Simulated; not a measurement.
This is a single-point calculation with a PAW code on Zr3SiO8 on the sites of tetragonal HfO2 (no longer in that coordination); the level of theory is PBE0. The geometry is the r2SCAN minimum.

```yaml
crystal:
  lattice:
    - [3.4239831249, 0.0, 0.0]
    - [0.0, 7.1514015659, 0.0]
    - [0.0, 0.0, 5.4101930019]
  atoms:
    - { symbol: Zr, position: [0.5, 0.2580587265, 0.4854768862] }
    - { symbol: Si, position: [0.0, 0.0, 0.0280396535] }
    - { symbol: O, position: [0.5, 0.0, 0.3998279492] }
    - { symbol: O, position: [0.0, 0.2141529278, 0.1615891251] }
    - { symbol: O, position: [0.0, 0.2642232179, 0.6792818718] }
    - { symbol: O, position: [0.5, 0.0, 0.9109177774] }
    - { symbol: Zr, position: [0.5, 0.7419412735, 0.4854768862] }
    - { symbol: Zr, position: [0.0, 0.5, -0.0296139527] }
    - { symbol: O, position: [0.5, 0.5, 0.2608812244] }
    - { symbol: O, position: [0.0, 0.7858470722, 0.1615891251] }
    - { symbol: O, position: [0.0, 0.7357767821, 0.6792818718] }
    - { symbol: O, position: [0.5, 0.5, 0.7772515821] }
kpoints:
  mp_grid: { grid: [4, 2, 4] }
  band_path:
    path:
      - [0.0, 0.0, 0.0]
      - [0.5, 0.0, 0.0]
      - [0.5, 0.5, 0.0]
      - [0.0, 0.5, 0.0]
      - [0.0, 0.0, 0.5]
      - [0.5, 0.0, 0.5]
      - [0.5, 0.5, 0.5]
      - [0.0, 0.5, 0.5]
    npoints: 1
hamiltonian:
  xc: pbe0
scf:
  occupations: { method: fixed }
  n_extra_bands: 7
output:
  forces: true
  stress: true
  eigenvalues: true
  write_density: true
  write_potential: true
  elf: true
  volumetric_format: npy
```

Some lines of the output have been replaced by numbered gaps.
```
scf.n_extra_bands = 7 over 44 filled bands (N_el = 88.0): the run solves 51 bands
Functional definition: PBE0
Crystal: 12 atoms, lattice volume = 132.475 Å³
Basis set: ecut = 420 eV, 2599 PW (Γ)
[1]
Exchange kernel: α = 0.2500, full range, Wigner–Seitz truncation, v(0) = 8790.8225 eV·Å³, q-mesh 4×2×4
hybrid outer 1: dexx = +8.354e-2 eV, tail = 1.33e-4 eV
hybrid outer 2: dexx = +8.979e-6 eV, tail = 3.63e-8 eV, Δε = 5.76e-3 eV, ΔF = 1.20e-2 eV/Å
hybrid SCF converged: 2 outer / 15 inner (+4 warm-up)
Free energy (F): -17749.651638 eV
[2]
--- Forces (eV/Å), atoms counted from 1 ---
[3]
--- Stress (GPa, compression-positive) ---
       -2.433957       0.000000       0.000000
        0.000000      -2.430411       0.000000
        0.000000       0.000000      -1.926792
  P = ⅓ Tr σ = -2.2637 GPa (-22.637 kbar)
--- Band table (eV; the first three rows and the last of 18) ---
[4]
```

The rows of the band table are 0: (0, 0, 0) = Γ, 1: (0, 0, 1/4), 2: (0, 0, -1/2) = Z, 17: (-1/2, -1/2, -1/2) = R.

Problem. Give the withheld lines. They hold the Fermi energy and the band table, the forces, the symmetry found.

Solution.
```
[1]
Symmetry: 4 space group operations
Space group: Pmm2 (ITA 25)
[2]
Fermi energy:    8.849333 eV
[3]
  atom   1  Zr      0.00000    -0.16976      0.02337
  atom   2  Si      0.00000      0.00000      0.09149
  atom   3  O       0.00000      0.00000      0.09021
  atom   4  O       0.00000      0.05196      0.00557
  atom   5  O       0.00000      0.07769    -0.11163
  atom   6  O       0.00000      0.00000      0.06663
  atom   7  Zr      0.00000      0.16976      0.02337
  atom   8  Zr      0.00000      0.00000    -0.18080
  atom   9  O       0.00000      0.00000      0.02171
  atom  10  O       0.00000    -0.05196      0.00557
  atom  11  O       0.00000    -0.07769    -0.11163
  atom  12  O       0.00000      0.00000      0.07620
[4]
  k-point 0: bands = […, 7.3375, 7.4914, 7.5464, 8.1396, 8.4112, 8.8346, 14.0614, 15.0873, 15.3359, 15.7154, …]
  k-point 1: bands = […, 7.0507, 7.2923, 7.7923, 8.1619, 8.3702, 8.4174, 14.2580, 15.1389, 15.3302, 15.7580, …]
  k-point 2: bands = […, 7.1692, 7.2512, 7.7662, 7.9186, 8.1744, 8.4365, 14.4484, 15.2050, 15.3350, 15.7908, …]
  k-point 17: bands = […, 7.2253, 7.3623, 7.4265, 7.8380, 8.3220, 8.3472, 15.3354, 15.5262, 15.8861, 16.2202, …]
```
Only the leading digits can be foreseen; the rest is this run's record.

PBE0 gives an indirect gap of 5.21 eV, from Y to Γ; the least direct gap is 5.23 eV at Γ. Least and direct gap differ so little that the kind isn't settled. The mean pressure at these positions is -2.3 GPa, compression counted positive. The stress of a hybrid is loosely converged here. The largest force is 0.18 eV/Å.

Wall time 46 s on 1 × NVIDIA H100 80GB HBM3 with 2 threads of AMD EPYC 7R13 Processor (Zen 3), on a shared host, load about 1.3 per core; peak host memory 2.6 GiB.

No spin polarisation. The prototype was imposed, so other structures may be more stable.

The meshes of the hybrids are coarse, so their gaps aren't converged to the digits shown.
